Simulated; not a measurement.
# ZnGa2O4: the cost of one run

All numbers below are computed with an electronic-structure code (DFT PBE+U (U_eff = 6 eV on Tb 4f), scalar-relativistic, plane waves, PAW).

6 further runs of the same task are left out: 1 that didn't finish, 5 set aside as unsound or not needed.

**1. The structure to begin with**

The cell holds 14 atoms (Ga4O8TbZn): a = 5.974 Å, b = 5.974 Å, c = 5.974 Å, α = 60.00°, β = 60.00°, γ = 60.00°.

Structure file:

```cif
data_structure
_symmetry_space_group_name_H-M 'P 1'
_symmetry_Int_Tables_number 1
_cell_length_a 5.9735
_cell_length_b 5.9735
_cell_length_c 5.9735
_cell_angle_alpha 60.000
_cell_angle_beta 60.000
_cell_angle_gamma 60.000
_cell_volume 150.72
loop_
_atom_site_label
_atom_site_type_symbol
_atom_site_fract_x
_atom_site_fract_y
_atom_site_fract_z
_atom_site_occupancy
Tb1 Tb 0.50331 0.50006 0.49584 1
Zn1 Zn 0.75000 0.75000 0.75000 1
Ga1 Ga 0.12500 0.12500 0.62500 1
Ga2 Ga 0.62500 0.12500 0.12500 1
Ga3 Ga 0.12500 0.12500 0.12500 1
Ga4 Ga 0.12500 0.62500 0.12500 1
O1 O 0.34024 0.88659 0.88659 1
O2 O 0.37674 0.35212 0.90815 1
O3 O 0.36679 0.90451 0.37094 1
O4 O 0.36749 0.35404 0.36405 1
O5 O 0.88659 0.34024 0.88659 1
O6 O 0.88659 0.88659 0.88659 1
O7 O 0.90929 0.36010 0.36926 1
O8 O 0.88659 0.88659 0.34024 1
```

The host was relaxed before at PBE: a = 8.448 Å, b = 8.448 Å, c = 8.448 Å, α = 90.00°, β = 90.00°, γ = 90.00° (conventional cell), 10.766 Å³/atom.

Places, in fractions of the supercell: Tb in place of Zn at (0.500, 0.500, 0.500). Its neighbours start displaced at random by about 0.03 Å.

**2. Band edges of the host over the zone**

input.yaml reads:

```yaml
crystal:
  lattice:
    - [0.0, 4.223912165, 4.223912165]
    - [4.223912165, 0.0, 4.223912165]
    - [4.223912165, 4.223912165, 0.0]
  atoms:
    - { symbol: Zn, position: [0.5, 0.5, 0.5] }
    - { symbol: Zn, position: [0.75, 0.75, 0.75] }
    - { symbol: Ga, position: [0.125, 0.125, 0.625] }
    - { symbol: Ga, position: [0.125, 0.625, 0.125] }
    - { symbol: Ga, position: [0.625, 0.125, 0.125] }
    - { symbol: Ga, position: [0.125, 0.125, 0.125] }
    - { symbol: O, position: [0.8865865189, 0.3402404434, 0.8865865189] }
    - { symbol: O, position: [0.3634134811, 0.3634134811, 0.9097595566] }
    - { symbol: O, position: [0.3634134811, 0.3634134811, 0.3634134811] }
    - { symbol: O, position: [0.9097595566, 0.3634134811, 0.3634134811] }
    - { symbol: O, position: [0.8865865189, 0.8865865189, 0.8865865189] }
    - { symbol: O, position: [0.3402404434, 0.8865865189, 0.8865865189] }
    - { symbol: O, position: [0.3634134811, 0.9097595566, 0.3634134811] }
    - { symbol: O, position: [0.8865865189, 0.8865865189, 0.3402404434] }
basis:
  ecutwfc: 420
  xc_grid: 2
kpoints:
  mp_grid: { grid: [6, 6, 6] }
  band_path: { path: [VBM, CBM], npoints: 2 }
hamiltonian:
  xc: pbe
scf:
  occupations: { method: gaussian, width: 0.02 }
output:
  forces: true
  stress: true
  eigenvalues: true
```

Command:

```sh
$ dft run input.yaml --threads 8 --pin off --max-ram 14336MiB --backend cpu --events-out ev --progress --plain --runs-dir out
```

**Question.** How long does this run take on 8 threads of Arm Neoverse V1, shared host, and how much memory does it need?

About 7.6 s, with a peak of 0.87 GiB.
